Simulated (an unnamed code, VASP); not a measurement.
# One calculation of Ta3N4, two programs

```
CELL_PARAMETERS angstrom
4.68539 0.00000 0.00000
0.00000 4.68539 0.00000
0.00000 0.00000 4.68539
ATOMIC_POSITIONS crystal
Ta 0.00000 0.00000 0.50000
Ta 0.50000 0.00000 0.00000
Ta 0.00000 0.50000 0.00000
N 0.75714 0.24286 0.24286
N 0.24286 0.75714 0.24286
N 0.24286 0.24286 0.75714
N 0.75714 0.75714 0.75714
```

Change from the starting cell: species swapped into the Si3As4 type (P-43m, No. 215).

Alike in both runs: task relaxation of cell and atoms; functional PBE; k mesh 8 × 8 × 8; occupations gaussian, width 0.1 eV; no spin polarisation.

|  | VASP | unnamed code |
| --- | --- | --- |
| version | VASP 6.6.1 | unnamed code |
| potentials or method | VASP PAW PBE potentials, release 64 (Ta_pv, N) | scalar-relativistic, plane waves, PAW |
| plane-wave cutoff (eV) | 600 | 420 |
| valence electrons in the cell | 53 | 59 |

|  | VASP | unnamed code | unnamed code less VASP |
| --- | --- | --- | --- |
| gap on the k mesh at the Fermi level, each at its own relaxed structure (eV) | none | none | - |
| relaxed volume (Å³/atom) | 14.74 | 14.71 | -0.030 |
| relaxed cell length with the largest relative difference (Å) | 4.690 | 4.687 | -0.0031 |

A gap of «none» marks a metal or a gap that the smearing closes. The two sets of potentials don't hold the same shells in valence.

The runs have no spin-orbit coupling, so splittings on Ta are missing.

Time and hardware:

|  | VASP | unnamed code |
| --- | --- | --- |
| wall time | not given | 22 s |
| run on | 1 core | 1 thread |
| processor | Intel Xeon Platinum 8259CL (Skylake/Cascade Lake) | Intel Xeon 6975P-C (Granite Rapids) |
| launch command | `mpirun -np 1 vasp_std > vasp.out` | `dft run input.yaml --threads 1 --pin off --max-ram 2048MiB --backend cpu --events-out ev --progress --plain --runs-dir out` |

Each time is that of a single run on a host shared with other jobs, which can slow it. The unnamed code's time covers its whole relaxation, of 4 steps. The unnamed code was a development build. These times show the scale of the cost.
